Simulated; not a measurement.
Computed with DFT PBE, scalar-relativistic, plane waves, PAW. Settings: cutoff 420 eV, Γ-centred meshes spaced at most about 0.3 Å⁻¹, and about 0.25 Å⁻¹ or finer for metals (2π included), Gaussian smearing. No spin polarisation in the final relaxations.

These are static total energies at zero pressure. All come from trial cells, and lower structures may exist.

Question: These unrelaxed guesses for TaH3Br are each relaxed within their symmetry. Order them by the energy at which they end, lowest first.
1.

Space group R-3m:H (No. 166). a = 5.693 Å, b = 5.693 Å, c = 7.046 Å, α = 90.00°, β = 90.00°, γ = 120.00°
```tsv
atom	site	symmetry	x	y	z
Ta	3a	-3m	0.0000	0.0000	0.0000
H	9e	.2/m	0.0000	0.5000	0.0000
Br	3b	-3m	0.3333	0.6667	0.1667
```

2.

Space group P3m1 (No. 156). a = 4.067 Å, b = 4.067 Å, c = 6.417 Å, α = 90.00°, β = 90.00°, γ = 120.00°
```
atom  site  symmetry       x       y       z
  Ta    1b       3m. 0.3333  0.6667  0.7796
   H    1a       3m. 0.0000  0.0000  0.0045
   H    1b       3m. 0.3333  0.6667  0.3649
   H    1c       3m. 0.6667  0.3333  0.6259
  Br    1c       3m. 0.6667  0.3333  0.2251
```

3.

Space group Pm-3m (No. 221). a = 3.947 Å, b = 3.947 Å, c = 3.947 Å, α = 90.00°, β = 90.00°, γ = 90.00°
```csv
atom,site,symmetry,x,y,z
Ta,1b,m-3m,0.5000,0.5000,0.5000
H,3c,4/mm.m,0.5000,0.5000,0.0000
Br,1a,m-3m,0.0000,0.0000,0.0000
```

Answer: 2 (ends in P3m1, 0 meV/atom), 3 (ends in Pm-3m, antiperovskite type, 0.47 eV/atom), 1 (ends in R-3m, 0.50 eV/atom).

No dispersion correction is applied, so the spacing and binding between layers, chains or molecules are poorly described (P3m1), and this can change margins and order among such cells. Spin–orbit coupling, which can matter for Ta, is left out. With hydrogen, zero-point motion can shift such differences by 10 meV/atom or more. A magnetic state wasn't ruled out in cells without spin, among them P3m1, Pm-3m, R-3m. Cells relaxed within their symmetry can be saddle points. Some candidate types were left out of the draw beforehand, so a known form may be missing.

Time and hardware: 3 of the runs behind this (PBE cell relaxation; inputs of 5 atoms) took 45 s to 2.7 min of wall time each, on one thread of Intel Xeon at 2.5 GHz (Skylake/Cascade Lake). Launch command: `dft run input.yaml --threads 1 --pin off --max-ram 2560MiB --backend cpu --events-out ev --progress --plain --runs-dir out`. The hosts were shared with other jobs. The program was a development build.
